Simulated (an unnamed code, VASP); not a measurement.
# Fe (Fe strained to the junction's net): VASP beside the unnamed code

Aim: how closely do two programs agree when they are given the same cell, functional and k mesh? The structure shown is the end of the unnamed-code relaxation below.

Method: plane waves, with VASP 6.6.1 beside it; PBE, in the unnamed code.

## Step 1: The starting structure

It takes space group I4/mmm (No. 139, tetragonal). Conventional cell: a = 2.854 Å, b = 2.854 Å, c = 2.810 Å, α = 90.00°, β = 90.00°, γ = 90.00°. Nearest to Fe lie 8 Fe at 2.46 Å.

## Step 2: unnamed code: relaxation, PBE

The unnamed code runs on its default PAW (the set named soft_2) files.

This run makes the geometry at which the two programs are then compared.

Contents of input.yaml:

```yaml
crystal:
  lattice:
    - [2.854, 0.0, 0.0]
    - [0.0, 2.854, 0.0]
    - [0.0, 0.0, 2.8132]
  atoms:
    - { symbol: Fe, position: [0.0, 0.0, 0.0], spin: 2.4 }
    - { symbol: Fe, position: [0.5, 0.5, 0.5], spin: 2.4 }
magnetization:
  spin_polarized: true
kpoints:
  mp_grid: { grid: [12, 12, 11] }
scf:
  occupations: { method: fermi_dirac, width: 0.1 }
  max_iter: 150
hamiltonian:
  xc: pbe
relax:
  f_tol: 0.01
  max_steps: 40
  cell: { fix: [a, b, angles] }
```

On the command line:

```sh
$ dft run input.yaml --threads 4 --pin off --max-ram 16384MiB --backend cpu --events-out ev --progress --plain --runs-dir out
```

Numbers of over 12 decimals in the logs are rounded to 6 here.

Output:

```text
Engine: dft, aarch64-unknown-linux-gnu
Pseudopotentials: kind: paw
Pseudopotential: Fe, paw, valence charge 16, recommended cutoff 420 eV (normal), Fe.paw
Functional definition: PBE
  parameter kappa = 0.804
  parameter beta = 0.066725
  exchange = pbe_x(kappa = kappa, mu = beta*pi^2/3)
  correlation = pbe_c(beta = beta)
Crystal: 2 atoms, lattice volume = 22.914 Å³
Basis set: ecut = 420 eV, 461 PW (Γ), exchange–correlation on 40×40×40 points (8 copies of the dense FFT grid, shifted against one another)
Bands: 23, of which v1, the nominal top of the filled ones, is band 16 counted from 1 (15 counted from 0)
Symmetry: 32 space group operations
Space group: I4/mmm (ITA 139), of the structure as read, at distance tolerance 2.8e-5 Å
Magnetic group: BNS 139.531 (UNI 1191), of the structure as read, at distance tolerance 2.8e-5 Å
k-points: 168 of 1584
Non-local potential: Fe, projectors of the file, l = 0: 3, l = 1: 2, l = 2: 3, l = 3: 1
PAW form: soft (Blöchl's): semilocal exchange-correlation on the pseudo side does not see the compensation charge
PAW one-centre angular grid: Fe, 590 points (default); XC on 64 Gauss nodes
Initial density: superposition of atomic densities (chi_scale 0.1, normalization cell)
Starting moments: Σ|m| = 4.8 μB on 2 of 2 sites
Initial wavefunctions: pseudopotential atomic-orbital guess
Functional: x = pbe(κ = 0.804, μ = 0.219515), c = pbe(β = 0.066725)
SCF iter   1: F=—  HF=-8960.982322 eV  |F-HF|=—  |Δ(HF+E_count)|=         —  Δρ=8.25e-2 (↑5.77e-2 ↓8.25e-2)  dr2=2.70e0  dr2_m=1.40e-1  M=4.326 μB ∫|m|=4.401 μB  β_m=0.30  ethr=3.10e-3  ⟨swp⟩=4.2  Hψ=27854  notcnv=0
Mixer restart at iter 1: flushing history
preconditioner: auto → none  [metal: Δε(μ)=0.011 eV  Ē_g=8.626 eV  σ=0.100 eV  W_gap=0.03  n_scr=6 (ndim 8)  ℏωp=31.0 eV  f_vac=0.000  D(μ)=1.77/eV (n_scr^D=18)  sad-step TF]
SCF iter   2: F=—  HF=-8960.085737 eV  |F-HF|=—  |Δ(HF+E_count)|=   8.97e-1  Δρ=4.30e-2 (↑1.34e-2 ↓4.30e-2)  dr2=3.42e-1  dr2_m=1.10e-1  M=4.372 μB ∫|m|=4.486 μB  β_m=0.39  ethr=3.10e-3  ⟨swp⟩=2.8  Hψ=14932  notcnv=0  defer=81
SCF iter   3: F=—  HF=-8960.489553 eV  |F-HF|=—  |Δ(HF+E_count)|=   4.04e-1  Δρ=1.73e-2 (↑1.73e-2 ↓1.48e-2)  dr2=7.40e-3  dr2_m=4.79e-2  M=4.374 μB ∫|m|=4.540 μB  β_m=0.63  ethr=1.07e-3  ⟨swp⟩=2.1  Hψ=11198  notcnv=0  defer=81
SCF iter   4: F=—  HF=-8960.940456 eV  |F-HF|=—  |Δ(HF+E_count)|=         —  Δρ=1.44e-2 (↑1.44e-2 ↓2.89e-3)  dr2=3.78e-2  dr2_m=1.00e-2  M=4.386 μB ∫|m|=4.599 μB  β_m=0.63  ethr=2.31e-5  ⟨swp⟩=2.2  Hψ=15965  notcnv=0  defer=85
Mixer restart at iter 4: flushing history
SCF iter   5: F=—  HF=-8961.003829 eV  |F-HF|=—  |Δ(HF+E_count)|=   6.34e-2  Δρ=9.91e-3 (↑9.91e-3 ↓5.55e-3)  dr2=2.69e-2  dr2_m=2.08e-3  M=4.309 μB ∫|m|=4.534 μB  β_m=0.50  ethr=2.31e-5  ⟨swp⟩=2.2  Hψ=16384  notcnv=0  defer=76
SCF iter   6: F=—  HF=-8960.989972 eV  |F-HF|=—  |Δ(HF+E_count)|=   1.39e-2  Δρ=4.54e-3 (↑4.54e-3 ↓1.15e-3)  dr2=4.16e-3  dr2_m=1.04e-3  M=4.357 μB ∫|m|=4.584 μB  β_m=0.62  ethr=2.31e-5  ⟨swp⟩=2.0  Hψ=16688  notcnv=0  defer=67
SCF iter   7: F=—  HF=-8960.998595 eV  |F-HF|=—  |Δ(HF+E_count)|=   8.62e-3  Δρ=1.02e-3 (↑1.02e-3 ↓3.02e-4)  dr2=1.51e-4  dr2_m=7.27e-5  M=4.347 μB ∫|m|=4.582 μB  β_m=0.65  ethr=1.30e-5  ⟨swp⟩=2.0  Hψ=11331  notcnv=0  defer=67
SCF iter   8: F=—  HF=-8960.999250 eV  |F-HF|=—  |Δ(HF+E_count)|=   6.55e-4  Δρ=2.84e-4 (↑2.84e-4 ↓9.27e-5)  dr2=8.25e-6  dr2_m=7.01e-6  M=4.346 μB ∫|m|=4.583 μB  β_m=0.82  ethr=4.72e-7  ⟨swp⟩=2.3  Hψ=12140  notcnv=0  defer=67
SCF iter   9: F=—  HF=-8960.999279 eV  |F-HF|=—  |Δ(HF+E_count)|=   2.89e-5  Δρ=3.29e-5 (↑3.29e-5 ↓1.26e-5)  dr2=3.02e-7  dr2_m=4.84e-8  M=4.346 μB ∫|m|=4.583 μB  β_m=0.78  ethr=2.58e-8  ⟨swp⟩=2.1  Hψ=12520  notcnv=0  defer=67
SCF iter  10: F=—  HF=-8960.999279 eV  |F-HF|=—  |Δ(HF+E_count)|=   7.97e-9  Δρ=2.31e-6 (↑2.11e-6 ↓2.31e-6)  dr2=1.15e-9  dr2_m=3.05e-10  M=4.346 μB ∫|m|=4.583 μB  β_m=0.88  ethr=9.45e-10  ⟨swp⟩=2.0  Hψ=9889  notcnv=0  defer=67
SCF iter  11: F=-8960.999279 eV  HF=-8960.999279 eV  |F-HF|=3.46e-10  |Δ(HF+E_count)|=  2.04e-10  Δρ=9.51e-7 (↑9.51e-7 ↓7.27e-7)  dr2=5.31e-10  dr2_m=8.79e-12  M=4.346 μB ∫|m|=4.583 μB  ethr=3.61e-12  ⟨swp⟩=1.0  Hψ=21777  notcnv=0
SCF 1 converged in 11 iterations: F = -8960.999279 eV  dr2 = 5.31e-10
  greatest PAW one-centre occupation: 1.001 electrons in one spin orbital (limit 2), on the Fe atom at site 1 (counted from 0), in its partial waves of l = 1
relax step   1: F+E_penalty+E_count = -8960.99927882 eV  Δ(F+E_penalty+E_count) = +0.000e0 eV  max|allowed force component| = 1.040e-29 eV/Å  Δτ_max = 0.0000 Å  P = -1.724 GPa  Ω = 22.914 Å³  fix = [a, b, alpha, beta, gamma]  reactions: a -2.443, b -2.443 GPa  (11 SCF iters, dr2 threshold 1.00e-7 eV, accepted)
[...]
relax step   2: F+E_penalty+E_count = -8960.99930380 eV  Δ(F+E_penalty+E_count) = -2.498e-5 eV  max|allowed force component| = 1.223e-29 eV/Å  Δτ_max = 0.0000 Å  P = -1.615 GPa  Ω = 22.901 Å³  energy of the carried Pulay correction = +7.956e-6 eV  fix = [a, b, alpha, beta, gamma]  reactions: a -2.360, b -2.360 GPa  (5 SCF iters, dr2 threshold 2.00e-7 eV, accepted)
[...]
relax step   3: F+E_penalty+E_count = -8960.99931407 eV  Δ(F+E_penalty+E_count) = -1.027e-5 eV  max|allowed force component| = 5.995e-29 eV/Å  Δτ_max = 0.0000 Å  P = -1.531 GPa  Ω = 22.891 Å³  energy of the carried Pulay correction = +1.415e-5 eV  fix = [a, b, alpha, beta, gamma]  reactions: a -2.296, b -2.296 GPa  (6 SCF iters, dr2 threshold 3.91e-8 eV, accepted)
[...]
relax step   4: F+E_penalty+E_count = -8960.99929670 eV  Δ(F+E_penalty+E_count) = +1.737e-5 eV  max|allowed force component| = 3.510e-29 eV/Å  Δτ_max = 0.0000 Å  P = -1.532 GPa  Ω = 22.891 Å³  fix = [a, b, alpha, beta, gamma]  reactions: a -2.297, b -2.297 GPa  stress off target by 9.13e-4 GPa on what of the cell is left free  SCF on the basis re-selected at this cell (its energy is not comparable with the rows above)  (6 SCF iters)
basis re-selected at this cell: Δ(F+E_penalty+E_count) = +1.737e-5 eV, ΔP = -0.001 GPa vs the last step (what re-selecting the basis moved, of the pressure what is left beyond the Pulay correction that the steps carried, after the strain that the cell walked since its last selection, with what the two solves' SCF thresholds leave and, on support functions, any second-order correction that the steps lacked; it is no m [...]
SCF converged after 6 iterations
Magnetization: 4.3425 μB (18.1713 up, 13.8287 down)
Absolute magnetization: 4.5797 μB (∫|ρ↑−ρ↓|, with the PAW one-centre terms)
Spin contamination: 0.0753 ħ² per cell (⟨S²⟩ above its minimum at these occupations)
Per-site moments (μB) at R_I (Å): [(2.219625, 1.014373), (2.219625, 1.014373)]
Free energy (F): -8960.999297 eV
Harris-Foulkes:  -8960.999297 eV  (|F-HF|=1.82e-12)
Internal energy: -8960.937008 eV  (E = F + TS)
E sigma→0 (E₀):  -8960.968152 eV
Entropy (-TS):   -0.062289 eV (-31.144 meV/atom)
Fermi energy:    18.387516 eV
--- Per-component energies (eV) ---
  E_band       = -428.124963
  E_kinetic    = 700.628512
  E_local      = -4146.400728  (includes V_loc(G=0)·N_el)
  E_nonlocal   = 436.908418
  E_hartree    = 1740.893964
  E_xc         = -235.701531
  E_vxc        = -303.505889  (∫ρ·V_xc dr)
  E_paw        = -2732.512339  (= ΣΔE_a)
  E_vpaw       = -597.544707  (= ΣTr[D̂ρ^β])
  E_aug_tail   = 0.001496  (compensation charges beyond the density's cutoff)
  E_ewald      = -4724.754801
  E_smearing   = -0.062289  (= −TS)
  E_closure    = 0.000000  (closes the sum)
  Σ components = -8960.999297   (vs F -8960.999297, Δ=0.00e0)
--- Forces (eV/Å), atoms counted from 1 ---
  atom   1  Fe     0.00000000    -0.00000000     0.00000000
  atom   2  Fe    -0.00000000     0.00000000    -0.00000000
  max |Σ_I F_I| component: 3.23e-29 eV/Å
--- Stress (GPa, compression-positive) ---
       -2.296980      -0.000000       0.000000
       -0.000000      -2.296980      -0.000000
        0.000000      -0.000000      -0.000913
  P = ⅓ Tr σ = -1.5316 GPa (-15.316 kbar)
--- Relaxed structure (3 steps of the walk, 3 accepted, 1 SCFs on fresh bases) ---
  F+E_penalty+E_count = -8960.99929670 eV   max|allowed force component| = 3.510e-29 eV/Å   (the final SCF, on the basis selected at the relaxed cell)
  cell:  # Å, volume = 22.8908 Å³
    - [2.854, 0, 0]
    - [0, 2.854, 0]
    - [0, 0, 2.810303]
  atoms:
    - { symbol: Fe, position: [0.0, 0.0, 0.0] }
    - { symbol: Fe, position: [0.500000, 0.500000, 0.5] }
```

Run time: 11 s. Hardware: 4 threads of Arm Neoverse V1, shared host; peak memory 0.42 GiB.

## Step 3: VASP: single point, PBE

The same cell, functional, mesh and smearing now go to VASP, with its own data sets.

Lines of VASP's logs that name or quote its potential files are left out.

Contents of INCAR:

```
SYSTEM = Fe
PREC = Accurate
ENCUT = 600
EDIFF = 1E-06
NELM = 200
ISMEAR = -1
SIGMA = 0.1
LREAL = .FALSE.
ALGO = Normal
GGA = PE
NBANDS = 18
ISPIN = 2
MAGMOM = 2.22 2.22
LASPH = .TRUE.
LMAXMIX = 4
LORBIT = 11
LWAVE = .FALSE.
LCHARG = .FALSE.
ISIF = 2
GGA_COMPAT = .FALSE.
```

Contents of POSCAR:

```
Fe
1.0
    2.8540000000      0.0000000000      0.0000000000
    0.0000000000      2.8540000000      0.0000000000
    0.0000000000      0.0000000000      2.8103030755
Fe
2
Direct
    0.0000000000      0.0000000000      0.0000000000
    0.5000000000      0.5000000000      0.5000000000
```

Contents of KPOINTS:

```
Automatic mesh
0
Gamma
12 12 11
0 0 0
```

PAW data sets: Fe (PBE family, release 64).

On the command line:

```sh
$ mpirun -np 1 vasp_std
```

Output:

```text
[banner, memory and clock lines left out]
running    1 mpi-ranks, on    1 nodes
 distrk:  each k-point on    1 cores,    1 groups
 distr:  one band on    1 cores,    1 groups

 POSCAR found type information on POSCAR Fe
 POSCAR found :  1 types and       2 ions
 LDA part: xc-table for (Slater+PW92), standard interpolation
 POSCAR, INCAR and KPOINTS ok, starting setup
 FFT: planning ... GRIDC
 FFT: planning ... GRID_SOFT
 FFT: planning ... GRID
 WAVECAR not read
 entering main loop
       N       E                     dE             d eps       ncg     rms          rms(c)
DAV:   1     0.818699091428E+02    0.81870E+02   -0.79968E+03 12856   0.126E+03
DAV:   2    -0.152240551637E+02   -0.97094E+02   -0.86129E+02 12138   0.219E+02
DAV:   3    -0.185744416563E+02   -0.33504E+01   -0.32158E+01 13188   0.538E+01
DAV:   4    -0.186016094592E+02   -0.27168E-01   -0.27154E-01 13532   0.445E+00
DAV:   5    -0.186019033746E+02   -0.29392E-03   -0.29391E-03 13222   0.429E-01    0.160E+01
DAV:   6    -0.166656904109E+02    0.19362E+01   -0.86140E+00 13046   0.591E+01    0.806E+00
DAV:   7    -0.165359919746E+02    0.12970E+00   -0.79899E-01 13684   0.166E+01    0.472E+00
DAV:   8    -0.165279183237E+02    0.80737E-02   -0.16678E-02 14980   0.103E+00    0.205E+00
DAV:   9    -0.165139131649E+02    0.14005E-01   -0.57988E-03 16218   0.736E-01    0.566E-01
DAV:  10    -0.165142205680E+02   -0.30740E-03   -0.18278E-03 15244   0.503E-01    0.208E-01
DAV:  11    -0.165142099130E+02    0.10655E-04   -0.24444E-04 14512   0.242E-01    0.555E-02
DAV:  12    -0.165142159889E+02   -0.60758E-05   -0.18265E-05 13964   0.545E-02    0.140E-02
DAV:  13    -0.165142169521E+02   -0.96321E-06   -0.95352E-07 10176   0.100E-02
   1 F= -.16514217E+02 E0= -.16482742E+02  d E =-.629492E-01  mag=     4.3819
```

From OUTCAR (step 3):

```text
ion  position               nearest neighbor table
   1  0.000  0.000  0.000-   2 2.46   2 2.46   2 2.46   2 2.46   2 2.46   2 2.46   2 2.46   2 2.46

  LATTYP: Found a simple tetragonal cell.
 ALAT       =     2.8540000000
 C/A-ratio  =     0.9846892346

 Subroutine GETGRP returns: Found 16 space group operations
 (whereof 16 operations were pure point group operations)

The static configuration has the point symmetry D_4h.

 Found    168 irreducible k-points:

   k-points           NKPTS =    168   k-points in BZ     NKDIM =    168   number of bands    NBANDS=     18

   dimension x,y,z NGX =    24 NGY =   24 NGZ =   24
   dimension x,y,z NGXF=    48 NGYF=   48 NGZF=   48

   ENCUT  =  600.0 eV  44.10 Ry    6.64 a.u.   5.70  5.70  5.61*2*pi/ulx,y,z

   NELECT =      16.0000    total number of electrons

 k-points in reciprocal lattice and weights: Automatic mesh
   0.00000000  0.00000000  0.00000000       0.001
   0.08333333  0.00000000  0.00000000       0.003
   0.16666667  0.00000000  0.00000000       0.003
   0.25000000  0.00000000  0.00000000       0.003
   0.33333333  0.00000000  0.00000000       0.003
   0.41666667  0.00000000  0.00000000       0.003
   0.50000000  0.00000000  0.00000000       0.001
   0.08333333  0.08333333  0.00000000       0.003
   0.16666667  0.08333333  0.00000000       0.005
[...]
0.50000000  0.41666667  0.45454545       0.005
   0.50000000  0.50000000  0.45454545       0.001

 average (electrostatic) potential at core
       1 -43.3926       2 -43.3926

 E-fermi :   5.7585

 spin component 1
 k-point     1 :       0.0000    0.0000    0.0000
  band No.  band energies     occupation
    ...
      4       3.4102      1.00000
      5       3.4917      1.00000
      6       3.4917      1.00000
      7       4.6179      0.99999
      8       4.6964      0.99998
      9       5.8443      0.29764
     10       5.8443      0.29764
     11       5.8775      0.23325
     12      15.4349      0.00000
     13      15.4349      0.00000
    ...

 k-point     2 :       0.0833    0.0000    0.0000
  band No.  band energies     occupation
    ...
      6       3.5300      1.00000
      7       4.5659      0.99999
      8       4.7078      0.99997
      9       5.7317      0.56658
     10       5.7564      0.50534
     11       5.8026      0.39157
     12      14.4620      0.00000
     13      15.7048      0.00000
     14      16.2962      0.00000
     15      21.3914      0.00000
    ...

 k-point     3 :       0.1667    0.0000    0.0000
  band No.  band energies     occupation
    ...
      7       4.3856      1.00000
      8       4.7674      0.99995
      9       5.4333      0.96273
     10       5.4379      0.96105
     11       5.6804      0.68584
     12      12.5112      0.00000
     13      16.4671      0.00000
     14      17.0421      0.00000
     15      21.5394      0.00000
     16      23.0706      0.00000
    ...

 k-point     4 :       0.2500    0.0000    0.0000
  band No.  band energies     occupation
    ...
      7       4.0904      1.00000
      8       4.8714      0.99986
      9       5.0183      0.99939
     10       5.0361      0.99927
     11       5.4871      0.93784
     12      10.4326      0.00000
     13      17.6187      0.00000
     14      18.1772      0.00000
     15      21.7683      0.00000
     16      23.7128      0.00000
    ...

 k-point     5 :       0.3333    0.0000    0.0000
  band No.  band energies     occupation
    ...
      7       4.0603      1.00000
      8       4.5862      0.99999
      9       4.6233      0.99999
     10       5.0311      0.99931
     11       5.2370      0.99459
     12       8.5222      0.00000
     13      19.0583      0.00000
     14      19.6055      0.00000
     15      22.1115      0.00000
     16      24.1992      0.00000
    ...

 k-point     6 :       0.4167    0.0000    0.0000
  band No.  band energies     occupation
    ...
      7       4.2003      1.00000
      8       4.2522      1.00000
      9       4.3394      1.00000
     10       4.9485      0.99970
     11       5.3152      0.98826
     12       6.9589      0.00001
     13      20.7081      0.00000
     14      21.2503      0.00000
     15      22.5962      0.00000
     16      24.1112      0.00000
    ...

  Total       -0.3277721     -0.3277721     -0.0103226      0.0000000      0.0000000      0.0000000
  in kB      -22.9414825    -22.9414825     -0.7225036      0.0000000      0.0000000      0.0000000
  external PRESSURE =     -15.5351562 kB  Pullay stress =       0.0000000 kB

  energy-cutoff  :      600.00
  volume of cell :       22.89
      direct lattice vectors                 reciprocal lattice vectors
     2.854000000  0.000000000  0.000000000     0.350385424  0.000000000  0.000000000
     0.000000000  2.854000000  0.000000000     0.000000000  0.350385424  0.000000000
     0.000000000  0.000000000  2.810303075     0.000000000  0.000000000  0.355833507

 POSITION                                       TOTAL-FORCE (eV/Angst)
 -----------------------------------------------------------------------------------
      0.00000      0.00000      0.00000         0.000000     -0.000000     -0.000000
      1.42700      1.42700      1.40515        -0.000000      0.000000      0.000000
 -----------------------------------------------------------------------------------
    total drift:                                0.000000      0.000000     -0.000000

  FREE ENERGIE OF THE ION-ELECTRON SYSTEM (eV)
  ---------------------------------------------------
  free  energy   TOTEN  =       -16.5142169521 eV

  energy  without entropy=      -16.4512677043  energy(sigma->0) =      -16.48274233

 total charge
# of ion       s       p       d       tot
------------------------------------------
    1        0.484   0.534   6.236   7.253
    2        0.484   0.534   6.236   7.253
--------------------------------------------------
tot          0.968   1.067  12.471  14.506

 magnetization (x)
# of ion       s       p       d       tot
------------------------------------------
    1       -0.013  -0.055   2.259   2.190
    2       -0.013  -0.055   2.259   2.190
--------------------------------------------------
tot         -0.027  -0.111   4.518   4.380

[... 6 further parts left out ...]
```

The magnetic state follows from one typed start and may not be the lowest.

## Step 4: Differences

Known differences besides the potentials themselves: VASP starts from the moments at which the unnamed code ended; the data sets hold 32 valence electrons in the unnamed code (on its default PAW (the set named soft_2) files) and 16 in VASP; the cutoff is 420 eV in the unnamed code and 600 eV in VASP; the unnamed code's pressure holds a Pulay correction, VASP's none; site moments are counted in spheres of each program's own size. Total energies have different zeros and are not compared.

Both answers:

| quantity | unnamed code | VASP | difference |
| --- | --- | --- | --- |
| pressure (GPa) | -1.53 | -1.55 | +0.02 |
| total moment (μB) | 4.34 | 4.38 | -0.04 |
| moment on Fe1 (μB) | 2.22 | 2.19 | +0.03 |
| moment on Fe2 (μB) | 2.22 | 2.19 | +0.03 |

## Step 5: Summary of results

```yaml
difference_in_total_moment_single_point_pbe: -0.039 μB
```

**Reading.** The difference in total moment is -0.039 μB (single point, PBE). The data sets hold unlike numbers of valence electrons (32 in the unnamed code and 16 in VASP), so part of the differences may come from the potentials. How closely two codes agree says nothing of how well the functional describes the real material.

[Lines on the potential files, build, host, timing and source positions are cut from VASP's logs without a mark.]

[Logs are printed without paths, hosts, clocks, repeated set-up lines and the standing remarks that a program may print on its own settings, such as how far it seeks lower states.]

[Hosts, paths, dates, database ids (printed as entryN), source tags and the programs' standing remarks are cut or masked in the printed files.]

[VASP runs that did not converge can be left out without a line of their own.]
